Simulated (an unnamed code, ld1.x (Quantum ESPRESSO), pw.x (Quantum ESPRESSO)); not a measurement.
**What a changed setting does to a pw.x run (diamond Ge)**

Potential: ultrasoft, ld1.x (Quantum ESPRESSO) 7.5, PBE; core [Ar] 3d10, reference 4s2 4p2; waves: 4s (bound): rcut 1.55, rcutus 1.90 bohr; 4s channel at -0.4 Ry: rcut 1.55, rcutus 1.90 bohr; 4p (bound): rcut 1.65, rcutus 2.25 bohr; 4p channel at 0.1 Ry: rcut 1.65, rcutus 2.25 bohr; 4d channel at 0.25 Ry: rcut 1.80, rcutus 2.92 bohr; 4d channel at 2.85 Ry: rcut 1.80, rcutus 2.92 bohr; local part: all-electron potential smoothed inside 1.60 bohr (lloc = -1); core correction: Bessel-smoothed model core, default radius (core density twice the valence density); augmentation: PSQ, radius 1.50 bohr.

The reference run (k-mesh 8³, cutoffs 40/320 Ry, Fermi–Dirac 0.01 Ry, mixing_beta 0.4, conv_thr 1e-9, no spin) gives 0.35 GPa at 23.951 Å³/atom, where all-electron LAPW gives 0.00 GPa. This run, with its own iteration cap, changes input_dft to pbee, a wrong or extreme entry chosen on purpose.

```
&control
  calculation='scf', prefix='x', pseudo_dir='./', outdir='./tmp', tstress=.true., disk_io='none'
/
&system
  ibrav=0, nat=2, ntyp=1, ecutwfc=40, ecutrho=320, nbnd=11,
  occupations='smearing', smearing='fd', degauss=0.01, input_dft='pbee'
/
&electrons
  conv_thr=1e-09, mixing_beta=0.4, electron_maxstep=70
/
ATOMIC_SPECIES
Ge 1.0 Ge.UPF
CELL_PARAMETERS angstrom
  0.00000000 2.88253474 2.88253474
  2.88253474 0.00000000 2.88253474
  2.88253474 2.88253474 0.00000000
ATOMIC_POSITIONS crystal
Ge 0.0000 0.0000 0.0000
Ge 0.2500 0.2500 0.2500
K_POINTS automatic
8 8 8 0 0 0
```

```bash
pw.x < Ge.scf.in > Ge.scf.out
```

Problem. How does the run end?

Solution. It converges in 7 iterations; the free energy moves by +237.88 eV/atom and the pressure by +64.39 GPa. The name is a misspelling that pw.x reads only in part, so most of exchange and correlation is missing and the result is not meaningful.

```
Exchange-correlation= PBEE
     Message from routine setup:
     using ibrav=0 with symmetry is DISCOURAGED, use correct ibrav instead
     lattice parameter (alat)  =       7.7035  a.u.
     unit-cell volume          =     323.2587 (a.u.)^3
     number of electrons       =         8.00
     number of Kohn-Sham states=           11
     kinetic-energy cutoff     =      40.0000  Ry
     charge density cutoff     =     320.0000  Ry
     scf convergence threshold =      1.0E-09
     Exchange-correlation= PBEE
     number of k points=    29  Fermi-Dirac smearing, width (Ry)=  0.0100
     iteration #  1     ecut=    40.00 Ry     beta= 0.40
     total energy              =     -10.94132478 Ry
     estimated scf accuracy    <       0.16252511 Ry
     iteration #  2     ecut=    40.00 Ry     beta= 0.40
     total energy              =     -10.93679020 Ry
     estimated scf accuracy    <       0.02468018 Ry
     iteration #  3     ecut=    40.00 Ry     beta= 0.40
     total energy              =     -10.93882637 Ry
     estimated scf accuracy    <       0.00163068 Ry
     iteration #  4     ecut=    40.00 Ry     beta= 0.40
     total energy              =     -10.93897649 Ry
     estimated scf accuracy    <       0.00000411 Ry
     iteration #  5     ecut=    40.00 Ry     beta= 0.40
     total energy              =     -10.93897861 Ry
     estimated scf accuracy    <       0.00000034 Ry
     iteration #  6     ecut=    40.00 Ry     beta= 0.40
     total energy              =     -10.93897859 Ry
     estimated scf accuracy    <       0.00000011 Ry
     iteration #  7     ecut=    40.00 Ry     beta= 0.40
     the Fermi energy is    15.8599 ev
!    total energy              =     -10.93897861 Ry
     estimated scf accuracy    <          3.2E-10 Ry
     smearing contrib. (-TS)   =      -0.00211476 Ry
     The total energy is F=E-TS. E is the sum of the following terms:
     one-electron contribution =       4.78333386 Ry
     hartree contribution      =       0.64924112 Ry
     xc contribution           =      -0.54686032 Ry
     ewald contribution        =     -15.82257851 Ry
     convergence has been achieved in   7 iterations
          total   stress  (Ry/bohr**3)                   (kbar)     P=      647.38
     Message from routine punch:
     Nothing written, as per user request (disk_io='none')
```

The run took about 7.1 s on one core of a shared host (Neoverse-V1, 32 threads, 247 GiB, load 11).
